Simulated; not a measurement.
Theory: DFT PBE, scalar-relativistic, plane waves, PAW, and for the lanthanide a 4f-in-core norm-conserving potential. Settings: cutoff 770 eV, Γ-centred meshes spaced at most about 0.3 Å⁻¹, and about 0.25 Å⁻¹ or finer for metals (2π included), Gaussian smearing. No spin polarisation.

Temperature and zero-point effects are left out.

Problem. Order these relaxed structures of ErSi2 by energy, lowest first, with the energy over the lowest of them.
A.

```xyz
6
Lattice="4.9019 0.0000 0.0000 -2.4510 4.2452 0.0000 0.0000 0.0000 5.6141" Properties=species:S:1:pos:R:3 pbc="T T T"
Er    0.0000    2.8301    1.4035
Er    2.4510    1.4151    4.2106
Si    0.0000    2.8301    4.2106
Si    2.4510    1.4151    1.4035
Si    0.0000    0.0000    0.0000
Si    0.0000    0.0000    2.8071
```

B.

```xyz
6
Lattice="0.0000 3.7418 3.7418 3.7418 0.0000 3.7418 3.7418 3.7418 0.0000" Properties=species:S:1:pos:R:3 pbc="T T T"
Er    3.7418    3.7418    3.7418
Er    5.6127    5.6127    5.6127
Si    0.9354    0.9354    0.9354
Si    0.9354    2.8063    2.8063
Si    2.8063    2.8063    0.9354
Si    2.8063    0.9354    2.8063
```

C.

```xyz
3
Lattice="4.0902 0.0000 0.0000 -2.0451 3.5423 0.0000 0.0000 0.0000 3.8768" Properties=species:S:1:pos:R:3 pbc="T T T"
Er    0.0000    0.0000    0.0000
Si    0.0000    2.3615    1.9384
Si    2.0451    1.1808    1.9384
```

Solution. C (0 meV/atom), B (184 meV/atom), A (386 meV/atom). Forms: C AlB2 type, P6/mmm; B cubic Laves (C15) type, Fd-3m; A Ni2In type, P6_3/mmc. Counting Si atoms around Er (those within 1.25 times the shortest such distance or 1.15 times the sum of covalent radii, 1.27 where that leaves under three; a plus sign parts nearer from farther groups): C has Er 12; B has Er 12; A has Er 5+6. C holds Si–Si nets (shortest 2.36 Å) (bonds between like non-metal atoms; other contacts aren't counted). Origin: A and B, invented; C, invented, matching a Materials Project cell.

Cells relaxed within their symmetry can be saddle points. Some structure types and database cells were kept out of the candidates from the start, so a known form may be missing.

The lanthanide is trivalent by construction, without f bands, f moments or other valences.
